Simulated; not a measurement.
A first try at a ranking of structure types by relaxed energy of Lu on several prototypes, using the program through its Python package.

Script `prototypes_lu.py`:
```python
"""Structural preference of Lu among simple prototypes."""

import warnings

import dft as az
import numpy as np
import spglib

XC = "lda"
CUTOFF = 420
K_SPACING = 0.16
FILLING = "cold"
SMEARING_WIDTH = 0.1
CHARGE = 0.5
MAX_SCF = 55


def diamond(a_site, a):
    return (
        az.Lattice.fcc(a)
        .space_group(227, origin_choice=1)
        .atom(a_site, (0, 0, 0))
        .primitive()
    )


def bcc(first, a):
    return az.Crystal.bcc(first, a=a)


def fcc(A, a):
    return (
        az.Lattice.fcc(a)
        .space_group(225)
        .atom(A, (0, 0, 0))
        .primitive()
    )


def sc(first, a):
    return (
        az.Lattice.cubic(a)
        .space_group(221)
        .atom(first, (0, 0, 0))
    )


def ground_state(name, crystal):
    calc = crystal.calculation()
    calc = calc.functional(XC)
    calc = calc.basis(CUTOFF)
    calc = calc.kpoints(spacing=K_SPACING)
    calc = calc.occupations(FILLING, width=SMEARING_WIDTH)
    calc = calc.charge(CHARGE)
    calc = calc.scf(max_iterations=MAX_SCF)
    calc = calc.stress()
    calc = calc.band_table()
    calc = calc.relax(force_tolerance=0.02, max_steps=30, cell=True)
    return calc.run(threads=1)


def space_group(outcome):
    sites = outcome.report["lattice"]["sites"]
    kinds = sorted({site["symbol"] for site in sites})
    cell = (outcome.lattice.cell_ang, [site["position_frac"] for site in sites], [kinds.index(site["symbol"]) for site in sites])
    return spglib.get_spacegroup(cell, symprec=0.01)


def volume_per_atom(outcome):
    return abs(np.linalg.det(outcome.lattice.cell_ang)) / len(outcome.lattice.sites)


def pressure_gpa(outcome):
    return float(np.trace(outcome.report["stress_gpa"]) / 3)

# a is a first guess in angstrom
warnings.simplefilter("ignore", az.DeckWarning)

phases = {}
phases["diamond"] = diamond("Lu", 6.74)
phases["bcc"] = bcc("Lu", 3.89)
phases["fcc"] = fcc("Lu", 4.9)
phases["sc"] = sc("Lu", 3.19)

done = {}
for name, crystal in phases.items():
    try:
        done[name] = ground_state(name, crystal)
    except az.NonConvergedError as error:
        print(name, "did not converge:", str(error)[:120])

energy = {name: o.report["energy_sigma0_ev"] / len(o.lattice.sites) for name, o in done.items()}
lowest = min(energy.values())
rows = [(name, len(o.lattice.sites), 1000 * (energy[name] - lowest), space_group(o), volume_per_atom(o), pressure_gpa(o)) for name, o in done.items()]
rows.sort(key=lambda row: row[2])
print("| phase | atoms | dE (meV/atom) | space group | V (A^3/atom) | P (GPa) |")
print("| --- | --- | --- | --- | --- | --- |")
for row in rows:
    print(f"| {row[0]} | {row[1]:d} | {row[2]:.1f} | {row[3]} | {row[4]:.3f} | {row[5]:.2f} |")
```

```console
$ python prototypes_lu.py
| phase | atoms | dE (meV/atom) | space group | V (A^3/atom) | P (GPa) |
| --- | --- | --- | --- | --- | --- |
| fcc | 1 | 0.0 | Fm-3m (225) | 34.544 | 0.02 |
| bcc | 1 | 25.6 | Im-3m (229) | 34.489 | 0.02 |
| sc | 1 | 1688.9 | Pm-3m (221) | 39.395 | 0.04 |
| diamond | 2 | 5882.6 | Fd-3m (227) | 52.731 | 0.01 |
```

The script ran to its end, but the result can't be trusted. Why?

The fault: the net charge is wrong for this system. The correction:

```diff
--- before
+++ after
@@ -10,2 +10,3 @@
 CUTOFF = 420
+MAX_SCF = 55
 K_SPACING = 0.16
@@ -13,4 +14,2 @@
 SMEARING_WIDTH = 0.1
-CHARGE = 0.5
-MAX_SCF = 55
 
@@ -51,6 +50,5 @@
     calc = calc.basis(CUTOFF)
+    calc = calc.scf(max_iterations=MAX_SCF)
     calc = calc.kpoints(spacing=K_SPACING)
     calc = calc.occupations(FILLING, width=SMEARING_WIDTH)
-    calc = calc.charge(CHARGE)
-    calc = calc.scf(max_iterations=MAX_SCF)
     calc = calc.stress()
```

With that change:

```console
$ python prototypes_lu.py
| phase | atoms | dE (meV/atom) | space group | V (A^3/atom) | P (GPa) |
| --- | --- | --- | --- | --- | --- |
| fcc | 1 | 0.0 | Fm-3m (225) | 25.543 | -0.02 |
| bcc | 1 | 141.7 | Im-3m (229) | 26.213 | -0.00 |
| sc | 1 | 839.7 | Pm-3m (221) | 28.366 | -0.02 |
| diamond | 2 | 2108.0 | Fd-3m (227) | 40.116 | 0.04 |
```

Reading the output:
- Pressure is positive in compression.
- The cells are built on prototypes, so most aren't the phase found in nature. Rows bear the name of their start, and a relaxation keeps or raises the symmetry. Differences under 10 to 15 meV an atom lie within the error of mesh and functional.
- Wall time of the script: 94 s on 1 thread of Arm Neoverse V2, with other jobs on the host, peak memory 0.48 GiB.
